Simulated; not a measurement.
input.yaml

```yaml
crystal:
  lattice:
    - [0.0, 1.8145751207, 1.8145751207]
    - [1.8145751207, 0.0, 1.8145751207]
    - [1.8145751207, 1.8145751207, 0.0]
  atoms:
    - { symbol: Cu, position: [0.0, 0.0, 0.0] }
hamiltonian:
  xc: pbe
  pseudopotentials:
    kind: paw
    paw:
      Cu: "pseudopotentials/Cu.paw"
basis:
  ecutwfc: 420
  fft_grid_basis: typed
kpoints:
  mp_grid: { grid: [24, 24, 24], shift: [0, 0, 0] }
magnetization:
  spin_polarized: false
scf:
  occupations: { method: fermi_dirac, width: 0.1 }
```

Terminal output

```
Engine: dft, x86_64-unknown-linux-gnu
Pseudopotentials: kind: paw
Pseudopotential: Cu, paw, valence charge 19, recommended cutoff 420 eV (normal) 
Functional definition: PBE
  parameter kappa = 0.804
  parameter beta = 0.06672455060314922
  exchange = pbe_x(kappa = kappa, mu = beta*pi^2/3)
  correlation = pbe_c(beta = beta)
Crystal: 1 atoms, lattice volume = 11.950 Å³
Basis set: ecut = 420 eV, 259 PW (Γ)
Bands: 14, of which v1, the nominal top of the filled ones, is band 10 counted from 1 (9 counted from 0)
Symmetry: 48 space group operations
Space group: Fm-3m (ITA 225), of the structure as read, at distance tolerance 2.3e-5 Å
k-points: 413 of 13824
Non-local potential: Cu, projectors of the file, l = 0: 3, l = 1: 2, l = 2: 3, l = 3: 1
PAW form: soft (Blöchl's): semilocal exchange-correlation on the pseudo side does not see the compensation charge
PAW one-centre angular grid: Cu, 590 points (default); XC on 64 Gauss nodes
Initial density: superposition of atomic densities (neutral atoms: chi_scale 0, normalization atom), corrected by the library's trained network
Initial wavefunctions: pseudopotential atomic-orbital guess
Functional: x = pbe(κ = 0.804, μ = 0.2195149727645171), c = pbe(β = 0.06672455060314922)
SCF iter   1: F=—  HF=-6625.179568 eV  |F-HF|=—  |Δ(HF+E_count)|=         —  Δρ=7.16e-4  dr2=1.52e-5  ethr=1.77e-3  ⟨swp⟩=5.3  Hψ=28753  notcnv=0
SCF iter   2: F=—  HF=-6625.179694 eV  |F-HF|=—  |Δ(HF+E_count)|=   1.26e-4  Δρ=3.75e-4  dr2=4.35e-6  ethr=7.98e-8  ⟨swp⟩=3.2  Hψ=14896  notcnv=0
SCF iter   3: F=—  HF=-6625.179708 eV  |F-HF|=—  |Δ(HF+E_count)|=   1.37e-5  Δρ=1.15e-4  dr2=5.87e-7  ethr=2.29e-8  ⟨swp⟩=2.0  Hψ=8025  notcnv=0
iter 4 did not close the SCF: its close was put off for the readings that it lacked (scf_convergence_deferred on its scf_iter line)
SCF iter   4: F=-6625.179708 eV  HF=-6625.179708 eV  |F-HF|=6.98e-8  |Δ(HF+E_count)|=   2.10e-7  Δρ=2.66e-5  dr2=1.62e-8  ethr=3.09e-9  ⟨swp⟩=2.0  Hψ=8018  notcnv=0
iter 5 did not close the SCF: its close was put off for the readings that it lacked (scf_convergence_deferred on its scf_iter line)
SCF iter   5: F=-6625.179708 eV  HF=-6625.179708 eV  |F-HF|=5.16e-10  |Δ(HF+E_count)|=   7.55e-8  Δρ=2.17e-6  dr2=1.30e-10  ethr=8.55e-11  ⟨swp⟩=2.2  Hψ=8446  notcnv=0
SCF iter   6: F=-6625.179708 eV  HF=-6625.179708 eV  |F-HF|=1.00e-11  |Δ(HF+E_count)|=  2.39e-10  Δρ=1.24e-7  dr2=1.14e-12  ethr=1.00e-12  ⟨swp⟩=1.1  Hψ=17002  notcnv=0
SCF 1 converged in 6 iterations: F = -6625.179708 eV  dr2 = 1.14e-12
SCF converged after 6 iterations
Free energy (F): -6625.179708 eV
Harris-Foulkes:  -6625.179708 eV  (|F-HF|=1.00e-11)
Internal energy: -6625.170330 eV  (E = F + TS)
E sigma→0 (E₀):  -6625.175019 eV
Entropy (-TS):   -0.009378 eV (-9.378 meV/atom)
Fermi energy:    16.537168 eV
--- Per-component energies (eV) ---
  E_band       = -363.521822
  E_kinetic    = 299.800316
  E_local      = -4071.870933  (includes V_loc(G=0)·N_el)
  E_nonlocal   = 389.873992
  E_hartree    = 1793.053200
  E_xc         = -89.489281
  E_vxc        = -115.479315  (∫ρ·V_xc dr)
  E_paw        = -1662.937212  (= ΣΔE_a)
  E_vpaw       = -451.952615  (= ΣTr[D̂ρ^β])
  E_aug_tail   = 0.000243  (compensation charges beyond the density's cutoff)
  E_ewald      = -3283.600656
  E_smearing   = -0.009378  (= −TS)
  E_closure    = 0.000000  (closes the sum)
  Σ components = -6625.179708   (vs F -6625.179708, Δ=0.00e0)
```

The run behind this took 5.4 s of wall time on one thread (processor not recorded). The program was a development build.
